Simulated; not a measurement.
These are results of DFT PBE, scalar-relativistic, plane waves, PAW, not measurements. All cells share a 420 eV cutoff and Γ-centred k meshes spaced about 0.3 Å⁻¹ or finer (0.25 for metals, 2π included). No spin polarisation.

Relaxed structures of Al6O, with energies over the first row. Coordination counts Al atoms around O (those within 1.25 times the shortest such distance or 1.15 times the sum of covalent radii).

| # | form | sites | V (Å³/atom) | coordination | ΔE (meV/atom) |
| --- | --- | --- | --- | --- | --- |
| 1 | P-3m1 | Al 2d, 2d, 2c; O 1a | 14.5 | O 6 | 0 |
| 2 | I4/mmm | Al 8h, 4d; O 2b | 17.6 | O 4 | 0 |

A further structure, relaxed alike:

```
Al O
1.0
     2.88639    0.00000    0.00000
    -1.44320    2.49969    0.00000
     0.00000    0.00000   14.48804
Al O
6 1
Cartesian
  0.0000 1.6665 1.0063
  0.0000 0.0000 12.4857
  1.4432 0.8332 10.1302
  0.0000 0.0000 5.5280
  0.0000 1.6665 7.8350
  1.4432 0.8332 3.2467
  0.0000 0.0000 0.0594
```

Q: Where does it fall in the ranking, and at what energy?

A: It is the lowest, 172 meV/atom below row 1, with space group P3m1 (No. 156) and 14.9 Å³/atom. Counting Al atoms around O, this cell has O 4 and row 1 has O 6. Around Al on its first site lie 3 O at 1.92 Å and 9 Al at 2.79–2.89 Å; Al on its second site is surrounded by 1 O at 2.06 Å and 9 Al at 2.89 Å; around Al on its third site lie 12 Al at 2.84–2.89 Å; O has 3 Al at 1.92 Å and 1 Al at 2.06 Å; 3 more sites not described.

The k mesh leaves some 4 meV/atom of noise in the energy of each metallic cell. Trial moments fell under 0.15 μB along the way in P3m1, P-3m1 and I4/mmm; another start might hold them. With atoms moved at random, the further cell came back. Row 1 and row 2 had no clear such test and can be saddle points. Some candidate types were left out of the draw beforehand, so a known form may be missing.

Wall time of the runs, where recorded: PBE single point (6 runs, 7 atoms), 4.3 to 7.5 s each on one thread; PBE cell relaxation (3 runs, 7 atoms), 15 to 29 s each on one thread; PBE phonon run, 2.8 min on 3 threads. They ran on Intel Xeon 6975P-C (Granite Rapids). Launch command of the longest: `dft run input.yaml --threads 3 --pin off --max-ram 7680MiB --backend cpu --events-out ev --progress --plain --runs-dir out`. This isn't a like-for-like benchmark. The hosts were shared with other jobs. The program was a development build.
